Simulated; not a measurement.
Clean, relaxed (111) surface of Yb, space group Fm-3m (No. 225) (top face towards +c; held atoms: 1):

```xyz
3
Lattice="3.6936 0.0000 0.0000 -1.8468 3.1988 0.0000 0.0000 0.0000 23.0317" Properties=species:S:1:pos:R:3 pbc="T T T"
Yb    1.8468    1.0663    8.5000
Yb    0.0000    2.1325   11.4215
Yb    0.0000    0.0000   14.3442
```

These are results of DFT PBE, scalar-relativistic, plane waves, PAW, not measurements. Plane waves to 420 eV, a k mesh through Γ of 9×9×1 on the computed 3-atom cell and Gaussian smearing (0.10 eV); no spin polarisation. The cell repeats along c with a dipole correction in the vacuum.

H2O is adsorbed on the top face, one adsorbate per 11.8 Å², and relaxed from 3 starting sites (fractions of a and b). E_ads counts from the clean slab and the free adsorbate (spin-polarised where it has unpaired electrons); negative means bound. Heights count from the highest slab atom after relaxation. Δp counts per cell along +c. Bonded neighbours lie within 1.25 times the sum of covalent radii. With the adsorbate the cell is lengthened along c to keep the vacuum.

```tsv
start	ends at	E_ads (eV)	height (Å)	shortest contact	Δp (e·Å)	whole?
top (Yb) at (0.00, 0.00)	(0.93, 0.97), 1 bonded neighbour	-0.43	2.51	O–Yb 2.52 Å	+0.018	yes
hollow (Yb-Yb-Yb) at (0.33, 0.67)	(0.02, 0.08), 1 bonded neighbour	-0.43	2.50	O–Yb 2.51 Å	+0.018	yes
bridge (Yb-Yb) at (0.50, 0.00)	(0.06, 0.00), 1 bonded neighbour	-0.43	2.50	O–Yb 2.51 Å	+0.019	yes
```

The lowest ends lie within 0.01 eV of each other.

Each end is the local minimum or symmetric point that its start leads to. On a slab this thin, differences under about 0.1 eV aren't settled.

Spin-orbit coupling is left out, which matters for the bands of heavy elements. Without a Hubbard U the f levels lie too near the Fermi level, so gaps, band edges and the localisation of f electrons are unreliable.

All three starts lead to essentially the same state: intact water bound through oxygen, close to atop a single Yb atom, at -0.43 eV. The hollow and bridge starts both slide to this site, which fits a directional dative bond from an oxygen lone pair to an electropositive metal atom, with electrostatic attraction adding to it. At this dense coverage, the energy also includes interactions between neighbouring molecules, so it isn't purely the strength of the Yb–O bond.

The dipole change is far smaller than the dipole of a free water molecule. This suggests that the molecule lies fairly flat, or that charge rearrangement at the interface offsets its normal component.

The in-plane Yb–Yb spacing of 3.6936 Å is clearly shorter than in divalent Yb metal, probably because the 4f states take too much part in the bonding. This may also affect the adsorption strength.

Yb is known to react with water to form hydroxide and hydrogen, so the intact molecule is at most a precursor, and its survival on relaxation doesn't indicate an inert surface.

Wall-clock times, where recorded: PBE cell relaxation, 1.4 s; PBE relaxation (4 runs, 3 to 6 atoms), 9.8 s to 4.2 min each. They ran on 4 threads of Intel Xeon 6975P-C (Granite Rapids). Launch command: `dft run input.yaml --threads 4 --pin off --max-ram 10240MiB --backend cpu --events-out ev --progress --plain --runs-dir out`. This isn't a like-for-like benchmark. The hosts were shared with other jobs. The program was a development build.
